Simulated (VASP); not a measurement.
# WC: core levels, initial state

WC, P-6m2 (no. 187), 2 atoms in the cell. PBE, core levels, initial state; PAW potentials W_sv, C (PBE set).

## Input

INCAR:
```
SYSTEM = WC
  GGA = PE
  PREC = Accurate
  ENCUT = 600
  EDIFF = 1E-7
  LREAL = .False.
  LASPH = .True.
  ALGO = Normal
  NELM = 120
  LWAVE = .False.
  LCHARG = .False.
  ISMEAR = 0
  SIGMA = 0.02
  KPAR = 2
  ICORELEVEL = 1
```

KPOINTS:
```
k-points
0
Gamma
  6 6 5
```

POSCAR:
```
WC
1.0
    2.9065000000      0.0000000000      0.0000000000
   -1.4532500000      2.5171028361      0.0000000000
    0.0000000000      0.0000000000      2.8366000000
W C
1 1
Direct
    0.0000000000      0.0000000000      0.0000000000
    0.6666666667      0.3333333333      0.5000000000
```

Commands:
```
cat potpaw_PBE.64/W_sv/POTCAR potpaw_PBE.64/C/POTCAR > POTCAR
mpirun -np 2 vasp_std > vasp.out
```

## Result

Core levels:

| Atoms | Below the reference (eV) | Shift (eV) |
|---|---|---|
| W1 | 28.46 | 0.00 |
| C1 | 265.54 | 0.00 |

Levels are counted from the Fermi level; shells: W 4f, C 1s.

Limits: Levels are depths of W 4f, C 1s below the Fermi level.

VASP 6.6.1 took 4.5 s on 2 cores (Intel Xeon Platinum 8259CL @ 2.50GHz (Skylake/Cascade Lake)), a shared host.
